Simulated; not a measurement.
# Stability of a relaxed cell of CdI

Atoms and cell were relaxed at zero pressure (-4.8 % in volume from the start). The relaxed cell:

```yaml
crystal:
  lattice:
    - [0.00000, 3.27352, 3.27352]
    - [3.27352, 0.00000, 3.27352]
    - [3.27352, 3.27352, 0.00000]
  atoms:
    - { symbol: Cd, position: [0.00000, 0.00000, 0.00000] }
    - { symbol: I, position: [0.50000, 0.50000, 0.50000] }
```

Space group Fm-3m (No. 225); conventional cell a = 6.547 Å, b = 6.547 Å, c = 6.547 Å, α = 90.00°, β = 90.00°, γ = 90.00°.

Computed with plane-wave PAW DFT: PBE, 420 eV cutoff, 9×9×9 Γ-centred mesh, fermi-dirac occupations of width 0.100 eV. Spin: none; no U, no spin-orbit coupling.

Question: Where does it lie against the elements?

Answer: -0.192 eV an atom at 0 K against the elements' lowest computed crystals and the free molecules of gases, with no empirical correction.

Question: Does it lie on the convex hull?

Answer: Among the phases that we computed and relaxed alike, the lowest mixture with other formulas is 25 % Cd + 75 % CdI₂ (shares of atoms). The cell lies 254 meV an atom above it, so it would gain by splitting into them.

The start was: a known structure type with other elements put in, at an estimated volume. An invented cell need not be a known compound.

Caveats: an odd electron count without spin, so a state with a moment may lie lower; differences under 20 meV an atom lie within the error of meshes and cutoff; the relaxation keeps the start's symmetry, so a distorted cell may lie lower; no spin-orbit coupling, which can move compounds of heavy elements by tens of meV.

The run behind this (2 atoms in its input) took 14 s of wall time on 2 threads of Arm Neoverse V1. Launch command: `dft run input.yaml --threads 2 --pin off --max-ram 3584MiB --backend cpu --events-out ev --progress --plain --runs-dir out`. The host was shared, so the time is rough. The program was a development build.
